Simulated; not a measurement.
# Calculated field gradients at the nuclei for Zr₃N₄

The cell is a COD entry, its atoms then relaxed with PBE in this cell.

Space group I-43d (No. 220); a = 6.7400 Å.

| site | Wyckoff | site symmetry | x | y | z |
| --- | --- | --- | --- | --- | --- |
| Zr | 12a | -4.. | 0.3750 | 0.0000 | 0.2500 |
| N | 16c | .3. | 0.0687 | 0.0687 | 0.0687 |

One atom of each set is listed; the run and its k-mesh use a cell of 14 atoms with edges of 5.84, 5.84, 5.84 Å.

Computed with an electronic-structure code: DFT, PBEsol, plane waves and PAW, scalar-relativistic, 420 eV cutoff, Γ-centred 6×6×6 k-points, Fermi–Dirac smearing 0.02 eV.

V_zz is the principal component of the electric field gradient with the largest magnitude, η = (V_xx − V_yy)/V_zz and C_Q = eQV_zz/h.

⁹¹Zr: I = 5/2, Q = -176.0 mb; ¹⁴N: I = 1, Q = 20.44 mb. Quadrupole moments are those of Pyykkö's year-2017 table.

(1) Give the quadrupolar parameters of the distinct sites.

## Answers

(1) 

```
site  atoms          first shell  V_zz (10²¹ V/m²)     η  C_Q (MHz)
  Zr      6   8 N at 2.23–2.44 Å              9.97  0.00      -42.4
   N      8  6 Zr at 2.23–2.44 Å              0.55  0.00      0.270
```

An axis of threefold or higher order runs through Zr and N, so V_zz lies along it and η is zero.

Without spin–orbit coupling (the program notes it for Zr) the gradients can shift by some per cent, and by up to a factor of two, as the program warns. With a gap of 0.7 eV on this mesh, small gradients can still move by 0.1 × 10²¹ V/m² or more as the k-mesh gets denser.

Hardware: 4 threads of Intel Xeon Platinum 8259CL CPU @ 2.50GHz (Skylake/Cascade Lake) (x86_64; 16 cores open to the job, memory cap 8.0 GiB, no GPU), a shared host with a load of 0.6 a core. Wall time 6.1 s, CPU time 20 s, peak memory 0.65 GiB.
